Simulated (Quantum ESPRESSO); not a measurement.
# ZrP in Quantum ESPRESSO: notebook, part 2 of 3

Quantum ESPRESSO 7.5. Earlier steps stand in the parts before.

## (3) Work function, PBE

File pw.in:

```
&CONTROL
  calculation = 'scf'
  prefix = 'pwscf'
  outdir = './tmp'
  pseudo_dir = './pseudo'
  tprnfor = .true.
  disk_io = 'low'
  tefield = .true.
  dipfield = .true.
/
&SYSTEM
  ibrav = 0
  celldm(1) = 8
  nat = 2
  ntyp = 2
  ecutwfc = 66
  nbnd = 15
  occupations = 'smearing'
  smearing = 'fd'
  degauss = 0.00367493
  edir = 3
  emaxpos = 0.7731
  eopreg = 0.042
  eamp = 0
/
&ELECTRONS
  conv_thr = 2d-09
  electron_maxstep = 150
  mixing_beta = 0.3
  mixing_mode = 'local-TF'
/
ATOMIC_SPECIES
Zr    91.2240 Zr.upf
P     30.9738 P.upf
CELL_PARAMETERS alat
  1.0201473889603   0.0000000000000   0.0000000000000
 -0.5100725134013   0.8834729469968   0.0000000000000
  0.0000000000000   0.0000000000000   5.6219352207617
ATOMIC_POSITIONS crystal
Zr     0.6666700000    0.3333300000    0.2941200000
P      0.0000000000    0.0000000000    0.2941200000
K_POINTS automatic
7 7 1 0 0 0
```

File pp_density.in:

```
&INPUTPP
  prefix = 'pwscf'
  outdir = './tmp'
  filplot = 'density.dat'
  plot_num = 0
/
&PLOT
  nfile = 1
  filepp(1) = 'density.dat'
  iflag = 3
  output_format = 6
  fileout = 'density.cube'
/
```

File pp_potential.in:

```
&INPUTPP
  prefix = 'pwscf'
  outdir = './tmp'
  filplot = 'potential.dat'
  plot_num = 11
/
&PLOT
  nfile = 1
  filepp(1) = 'potential.dat'
  iflag = 3
  output_format = 6
  fileout = 'potential.cube'
/
```

File pp_elf.in:

```
&INPUTPP
  prefix = 'pwscf'
  outdir = './tmp'
  filplot = 'elf.dat'
  plot_num = 8
/
&PLOT
  nfile = 1
  filepp(1) = 'elf.dat'
  iflag = 3
  output_format = 6
  fileout = 'elf.cube'
/
```

Potentials or basis: PseudoDojo 0.4.1 SR PBE standard.

Started as:

```bash
$ OMP_NUM_THREADS=1 mpirun -n 2 pw.x -nk 2 -in pw.in > pw.out
$ OMP_NUM_THREADS=1 mpirun -n 1 pp.x -in pp_density.in > pp_density.out
$ OMP_NUM_THREADS=1 mpirun -n 1 pp.x -in pp_potential.in > pp_potential.out
$ OMP_NUM_THREADS=1 mpirun -n 1 pp.x -in pp_elf.in > pp_elf.out
```

pw.out:

```text
This program is part of the open-source Quantum ESPRESSO suite
     for quantum simulation of materials; please cite
         "P. Giannozzi et al., J. Phys.:Condens. Matter 21 395502 (2009);
         "P. Giannozzi et al., J. Phys.:Condens. Matter 29 465901 (2017);
         "P. Giannozzi et al., J. Chem. Phys. 152 154105 (2020);
     in publications or presentations arising from this work. More details at

     Presently no symmetry can be used with electric field

     K-points division:     npool     =       2
     Subspace diagonalization in iterative solution of the eigenvalue problem:
     a serial algorithm will be used

     G-vector sticks info
     --------------------
     sticks:   dense  smooth     PW     G-vecs:    dense   smooth      PW
     Sum        1213    1213    361               187829   187829   29753

     Using Slab Decomposition

     bravais-lattice index     =            0
     lattice parameter (alat)  =       8.0000  a.u.
     unit-cell volume          =    2594.2509 (a.u.)^3
     number of atoms/cell      =            2
     number of atomic types    =            2
     number of electrons       =        17.00
     number of Kohn-Sham states=           15
     kinetic-energy cutoff     =      66.0000  Ry
     charge density cutoff     =     264.0000  Ry
     scf convergence threshold =      2.0E-09
     mixing beta               =       0.3000
     number of iterations used =            8  local-TF  mixing
     Exchange-correlation= PBE
                           (   1   4   3   4   0   0   0)

     celldm(1)=   8.000000  celldm(2)=   0.000000  celldm(3)=   0.000000
     celldm(4)=   0.000000  celldm(5)=   0.000000  celldm(6)=   0.000000

     crystal axes: (cart. coord. in units of alat)
               a(1) = (   1.020147   0.000000   0.000000 )
               a(2) = (  -0.510073   0.883473   0.000000 )
               a(3) = (   0.000000   0.000000   5.621935 )

     reciprocal axes: (cart. coord. in units 2 pi/alat)
               b(1) = (  0.980251  0.565947 -0.000000 )
               b(2) = (  0.000000  1.131897  0.000000 )
               b(3) = (  0.000000 -0.000000  0.177875 )

     PseudoPot. # 1 for Zr read from file:
     Zr.upf
     Pseudo is Norm-conserving + core correction, Zval = 12.0
     Generated using ONCVPSP code by D. R. Hamann
     Using radial grid of 1622 points,  6 beta functions with:
                l(1) =   0
                l(2) =   0
                l(3) =   1
                l(4) =   1
                l(5) =   2
                l(6) =   2

     PseudoPot. # 2 for P  read from file:
     P.upf
     Pseudo is Norm-conserving + core correction, Zval =  5.0
     Generated using ONCVPSP code by D. R. Hamann
     Using radial grid of 1298 points,  6 beta functions with:
                l(1) =   0
                l(2) =   0
                l(3) =   1
                l(4) =   1
                l(5) =   2
                l(6) =   2

     atomic species   valence    mass     pseudopotential
     Zr               12.00    91.22400     Zr( 1.00)
     P                 5.00    30.97380     P ( 1.00)

     No symmetry found

   Cartesian axes

     site n.     atom                  positions (alat units)
         1        Zr     tau(   1) = (   0.5100792   0.2944880   1.6535236  )
         2        P      tau(   2) = (   0.0000000   0.0000000   1.6535236  )

     number of k points=    25  Fermi-Dirac smearing, width (Ry)=  0.0037
                       cart. coord. in units 2pi/alat
        k(    1) = (   0.0000000   0.0000000   0.0000000), wk =   0.0408163
        k(    2) = (   0.0000000   0.1616995   0.0000000), wk =   0.0816327
        k(    3) = (   0.0000000   0.3233990   0.0000000), wk =   0.0816327
        k(    4) = (   0.0000000   0.4850985   0.0000000), wk =   0.0816327
        k(    5) = (   0.1400358   0.0808496   0.0000000), wk =   0.0816327
        k(    6) = (   0.1400358   0.2425491   0.0000000), wk =   0.0816327
[... 17 lines left out ...]
        k(   24) = (   0.4201074  -0.0808503   0.0000000), wk =   0.0816327
        k(   25) = (   0.4201074   0.0808492   0.0000000), wk =   0.0816327

     Dense  grid:   187829 G-vectors     FFT dimensions: (  45,  45, 240)

     Initial potential from superposition of free atoms

     starting charge      16.9975, renormalised to      17.0000

     negative rho (up, down):  1.004E-04 0.000E+00

     Adding external electric field

     Computed dipole along edir(3) :
        Dipole                0.0000 Ry au,          0.0000 Debye
        Dipole field          0.0000 Ry au,

        Potential amp.       -0.0000 Ry
        Total length         43.0865 bohr

     Starting wfcs are   14 randomized atomic wfcs +    1 random wfcs

     Self-consistent Calculation

     iteration #  1     ecut=    66.00 Ry     beta= 0.30
     Davidson diagonalization with overlap
     ethr =  1.00E-02,  avg # of iterations =  7.3

     negative rho (up, down):  1.036E-08 0.000E+00

     Adding external electric field

     Computed dipole along edir(3) :
        Dipole                0.0000 Ry au,          0.0000 Debye
        Dipole field          0.0000 Ry au,

        Potential amp.       -0.0000 Ry
        Total length         43.0865 bohr

     total energy              =    -115.09766897 Ry
     estimated scf accuracy    <       0.39495200 Ry

     iteration #  2     ecut=    66.00 Ry     beta= 0.30
     Davidson diagonalization with overlap
     ethr =  2.32E-03,  avg # of iterations =  1.0

     negative rho (up, down):  2.252E-05 0.000E+00

     Adding external electric field

     Computed dipole along edir(3) :
        Dipole                0.0000 Ry au,          0.0000 Debye
        Dipole field          0.0000 Ry au,
[... 257 lines left out ...]
     Computed dipole along edir(3) :
        Dipole                0.0000 Ry au,          0.0000 Debye
        Dipole field          0.0000 Ry au,

        Potential amp.       -0.0000 Ry
        Total length         43.0865 bohr

     total energy              =    -115.04618320 Ry
     estimated scf accuracy    <       0.00000002 Ry

     iteration # 18     ecut=    66.00 Ry     beta= 0.30
     Davidson diagonalization with overlap
     ethr =  9.72E-11,  avg # of iterations =  3.2

     Adding external electric field

     Computed dipole along edir(3) :
        Dipole                0.0000 Ry au,          0.0000 Debye
        Dipole field          0.0000 Ry au,

        Potential amp.       -0.0000 Ry
        Total length         43.0865 bohr

     End of self-consistent calculation

          k = 0.0000 0.0000 0.0000 ( 23517 PWs)   bands (ev):

   -51.8497 -30.1404 -29.7689 -29.7689 -12.2661  -5.2585  -5.2584  -4.0308
    -2.1589  -1.1583  -1.1583   0.8377   1.0851   1.5391   1.9712

          k = 0.0000 0.1617 0.0000 ( 23556 PWs)   bands (ev):

   -51.8493 -30.1397 -29.7798 -29.7712 -12.1389  -5.3897  -5.0659  -4.1218
    -2.0560  -1.2269  -0.9500   1.2059   1.2585   1.7955   2.1145

          k = 0.0000 0.3234 0.0000 ( 23524 PWs)   bands (ev):

   -51.8484 -30.1379 -29.8044 -29.7766 -11.8430  -5.5554  -4.5504  -4.2924
    -1.8171  -1.3723  -0.5142   0.0711   1.2859   1.6820   1.9492

          k = 0.0000 0.4851 0.0000 ( 23452 PWs)   bands (ev):

   -51.8477 -30.1365 -29.8239 -29.7809 -11.5961  -5.5353  -4.4051  -3.9883
    -1.6539  -1.4813  -1.2545  -0.2153   0.1863   2.1796   2.7624

          k = 0.1400 0.0808 0.0000 ( 23556 PWs)   bands (ev):

   -51.8493 -30.1397 -29.7798 -29.7712 -12.1389  -5.3897  -5.0659  -4.1218
    -2.0560  -1.2269  -0.9500   1.2059   1.2585   1.7955   2.1145

          k = 0.1400 0.2425 0.0000 ( 23515 PWs)   bands (ev):

   -51.8486 -30.1384 -29.7963 -29.7764 -11.9263  -5.5201  -4.7158  -4.2438
    -1.8856  -1.4139  -0.5354   0.4793   1.5520   1.6215   1.8495
[... 76 lines left out ...]
          k = 0.4201 0.7276 0.0000 ( 23424 PWs)   bands (ev):

   -51.8475 -30.1361 -29.8241 -29.7873 -11.5248  -5.4071  -4.4008  -3.9241
    -1.9815  -1.7944  -1.4540   0.2331   0.3215   2.1769   3.1737

          k = 0.4201-0.2425 0.0000 ( 23452 PWs)   bands (ev):

   -51.8477 -30.1365 -29.8239 -29.7809 -11.5960  -5.5353  -4.4052  -3.9883
    -1.6540  -1.4813  -1.2545  -0.2152   0.1861   2.1795   2.7624

          k = 0.4201-0.0809 0.0000 ( 23471 PWs)   bands (ev):

   -51.8478 -30.1368 -29.8156 -29.7839 -11.6507  -5.5103  -4.3594  -4.1901
    -1.7007  -1.6775  -1.1523   0.0480   0.7428   1.9349   2.4821

          k = 0.4201 0.0808 0.0000 ( 23471 PWs)   bands (ev):

   -51.8478 -30.1368 -29.8156 -29.7839 -11.6507  -5.5103  -4.3594  -4.1902
    -1.7007  -1.6775  -1.1523   0.0480   0.7429   1.9349   2.4821

     the Fermi energy is    -1.9362 ev

!    total energy              =    -115.04618323 Ry
     estimated scf accuracy    <          1.0E-09 Ry
     smearing contrib. (-TS)   =      -0.00235185 Ry
     internal energy E=F+TS    =    -115.04383138 Ry

     The total energy is F=E-TS. E is the sum of the following terms:
     one-electron contribution =    -430.26365240 Ry
     hartree contribution      =     213.17421692 Ry
     xc contribution           =     -24.00232838 Ry
     ewald contribution        =     126.04793249 Ry
     electric field correction =       0.00000000 Ry

     convergence has been achieved in  18 iterations

     Forces acting on atoms (cartesian axes, Ry/au):

     atom    1 type  1   force =    -0.00001018    0.00000522   -0.00000009
     atom    2 type  2   force =     0.00001018   -0.00000522    0.00000009

     Total force =     0.000016     Total SCF correction =     0.000020
     SCF correction compared to forces is large: reduce conv_thr to get better values

=------------------------------------------------------------------------------=
   JOB DONE.
=------------------------------------------------------------------------------=
```

Wall time 3.3 min (2 MPI ranks of Arm Neoverse V1, shared host); peak memory 0.72 GiB.

What came out:

| Quantity | Value |
| --- | --- |
| Free energy | -1565.2831 eV |
| Band gap on the k mesh | none (metal or under the smearing width) |
| Dipole across the slab | 0.00 D |
| Work function of the upper face | 3.64 eV |
| Work function of the lower face | 3.64 eV |

(Part 2 of 3 ends here.)
